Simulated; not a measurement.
**SrInCl3: stable or not**

The cell was found from a structure generator's guess, not taken from experiment.

These are results of an electronic-structure code, DFT PBE, scalar-relativistic, plane waves, PAW, not measurements. The final run on the 10-atom cell used 420 eV, a Γ-centred 4×4×4 mesh, 0.02 eV smearing and no spin polarisation.

```cif
data_structure
_symmetry_space_group_name_H-M 'P 1'
_symmetry_Int_Tables_number 1
_cell_length_a 7.5423
_cell_length_b 7.5423
_cell_length_c 7.5471
_cell_angle_alpha 113.887
_cell_angle_beta 113.887
_cell_angle_gamma 94.797
_cell_volume 342.83
loop_
_atom_site_label
_atom_site_type_symbol
_atom_site_fract_x
_atom_site_fract_y
_atom_site_fract_z
_atom_site_occupancy
Sr1 Sr 0.69744 0.79659 0.43852 1
Sr2 Sr 0.20341 0.30256 0.56147 1
In1 In 0.00019 0.59913 0.05781 1
In2 In 0.40087 0.99981 0.94219 1
Cl1 Cl 0.84130 0.97040 0.20854 1
Cl2 Cl 0.98575 0.60730 0.64646 1
Cl3 Cl 0.39270 0.01425 0.35354 1
Cl4 Cl 0.02960 0.15870 0.79146 1
Cl5 Cl 0.54961 0.45039 0.00000 1
Cl6 Cl 0.40065 0.59935 0.50000 1
```

Energies over the elements count from the elements' standard structures at the same level (Cl₂ as a molecule), with no fitted energy shifts.

Question: These tests were run: energy against the elements; phonons at Γ; elastic tensor. What do they show?

Answer:

| test | result |
| --- | --- |
| energy against the elements | −1.820 eV/atom |
| phonons at Γ | lowest optical mode 33 cm⁻¹ |
| elastic tensor | least eigenvalue 4 GPa |

It fails none of these tests. Other phases of the system weren't compared here, so this isn't yet thermodynamic stability. Phonons away from Γ weren't computed.

The run for the phonons used a 4×4×4 k mesh. The run for the elastic tensor used a 4×4×4 k mesh.

Wall times, where recorded: PBE single point (10 atoms), 9.4 s; PBE cell relaxation (10 atoms), 25 s; PBE phonon run, 8.7 min; PBE elastic-constant run (10 atoms), 17 min. They ran on 4 threads of Intel Xeon Platinum 8259CL (Skylake/Cascade Lake). Launch command: `dft run input.yaml --threads 4 --pin off --max-ram 8192MiB --backend cpu --events-out ev --progress --plain --runs-dir out`. This isn't a like-for-like benchmark. The hosts were shared, and the program was a development build.
